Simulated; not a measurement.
# How far is this Bi2O3 from the hull?

Theory: DFT PBE, scalar-relativistic, plane waves, PAW. All cells share a 420 eV cutoff and Γ-centred k meshes spaced at most about 0.3 Å⁻¹ (2π included). No spin polarisation.

The zero of energy is the elements' standard structures at the same level (O₂ as a molecule); no fitted shifts are applied.

Temperature and zero-point effects are left out. These runs have no spin–orbit coupling, which can matter for Bi.

The competitors are the elements and 5 reference phases of this chemical system (from databases or known types: Bi13O20, Bi2O3, Bi3O2, Bi4O7, BiO2), relaxed at the same level; other known phases may be missing.

The candidate was reached from: 4-, 6-connected net.

```cif
data_structure
_symmetry_space_group_name_H-M 'C2/c'
_symmetry_Int_Tables_number 15
_cell_length_a 6.0545
_cell_length_b 6.7452
_cell_length_c 9.5483
_cell_angle_alpha 90.000
_cell_angle_beta 90.340
_cell_angle_gamma 90.000
_cell_volume 389.94
loop_
_atom_site_label
_atom_site_type_symbol
_atom_site_symmetry_multiplicity
_atom_site_Wyckoff_symbol
_atom_site_fract_x
_atom_site_fract_y
_atom_site_fract_z
_atom_site_occupancy
Bi1 Bi 8 f 0.28801 0.04958 0.87898 1
O1 O 8 f 0.41700 0.15761 0.07687 1
O2 O 4 e 0.50000 0.77827 0.25000 1
```

Q: Where does it stand against these competitors?

A: Not the lowest form: another structure of the same formula lies lower. Its formation energy is -1.170 eV/atom. The lowest competing phase at this composition is this:

```
phase      space group             source  share of atoms  ΔE_f (eV/atom)
Bi2O3  P2_1/c (No. 14)  Materials Project          1.0000          -1.193
```

The candidate lies 23 meV/atom above this phase. The candidate matches no cell in the subsets of the Crystallography Open Database and the Materials Project at hand. That margin is within the range where metastable phases are often made. Whether it is a true minimum wasn't tested by phonons.
